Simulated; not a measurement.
The computed numbers are results of r²SCAN, scalar-relativistic (no spin polarisation) in a plane-wave PAW code at 500 eV, 10×10×10 k-mesh, Gaussian smearing of 0.05 eV. The datasets are the program's generated set soft_2.

The calculation on XSb, where X is one element, gave:

| Item | Value |
| --- | --- |
| Space group | Fm-3m (No. 225) |
| Conventional cell | a = 6.561 Å, b = 6.561 Å, c = 6.561 Å, α = 90.00°, β = 90.00°, γ = 90.00° |
| Volume | 35.30 Å³/atom |
| Band gap | zero (semimetal) |
| Density of states at the Fermi level | about 0.03 states/(eV·atom) (so small a value isn't resolved on this mesh) |
| Bader charges | X 1.62; Sb -1.62 e |
| f electrons (orthogonalised atomic orbitals) | X 0.17 |
| Formation energy from the elements (0 K, uncorrected) | -1.53 eV/atom |
| Bulk modulus (Birch–Murnaghan) | 55 GPa |
| Pressure derivative B0′ | 4.2 |

Sites: X on 4b, Sb on 4a.

Question: Which element is X?
A. Pr
B. La
C. Ce
D. Ba

Answer: B. X is La, so the compound is LaSb.

The start was a prototype's sites filled with these elements; the Crystallography Open Database holds the compound in this structure.

For elements this heavy, spin–orbit coupling would shift levels and gaps; it isn't included here.

Time and hardware: 6 of the runs behind this (r2SCAN single point; inputs of 2 atoms) needed 2.9 to 15 s of wall time each (median 4 s), on 2 threads of Intel Xeon Platinum 8488C (Sapphire Rapids). The hosts were shared, so the times are rough. The program was a development build.
